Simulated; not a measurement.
Is this CdHg₅O₆ structure a true minimum?

The structure comes from a generated guess, relaxed at this level; another structure or a mixture of phases may lie lower.

All numbers below come from DFT PBE, scalar-relativistic, plane waves, PAW. Cutoff 420 eV; k points 12×12×4 on the computed 12-atom cell (Γ-centred); Gaussian smearing, width 0.10 eV; no spin polarisation.

The cell below (12 atoms, space group P4/mmm (No. 123)) is relaxed within its symmetry.

```
Cd Hg O
1.0
     3.42601    0.00000    0.00000
     0.00000    3.42601    0.00000
     0.00000    0.00000   15.03980
Cd Hg O
1 5 6
Cartesian
  1.7130 1.7130 0.0000
  0.0000 0.0000 12.5864
  0.0000 0.0000 2.4534
  1.7130 1.7130 4.9755
  0.0000 0.0000 7.5199
  1.7130 1.7130 10.0643
  0.0000 0.0000 0.0000
  1.7130 1.7130 2.4018
  0.0000 0.0000 4.9678
  1.7130 1.7130 7.5199
  0.0000 0.0000 10.0720
  1.7130 1.7130 12.6380
```

For the test it was strained at random (σ = 1.5 % a component), the atoms were moved at random (σ = 0.05 Å), and all was relaxed again on a coarse 6×6×2 mesh (in the run’s order of axes) with 0.20 eV smearing, with no symmetry imposed.

Spin–orbit coupling, which can matter for Hg, is left out.

Question: Does it come back?

Answer: It returns, within 1 meV/atom of the unmoved cell on that mesh and with the same symmetry when read at 0.1 Å (P2/m at 0.01 Å, so small strains and shifts remain). No instability shows in this cell; modes of other wave vectors, which need another repeat, aren't tested.

Wall time of the runs with 12 atoms in the input, where recorded: PBE single point, 8.3 s; PBE cell relaxation (2 runs), 2.3 to 4.4 min each. They ran on one thread of Intel Xeon 6975P-C (Granite Rapids). Launch command: `dft run input.yaml --threads 1 --pin off --max-ram 2560MiB --backend cpu --events-out ev --progress --plain --runs-dir out`. This isn't a like-for-like benchmark. The hosts were shared with other jobs. The program was a development build.
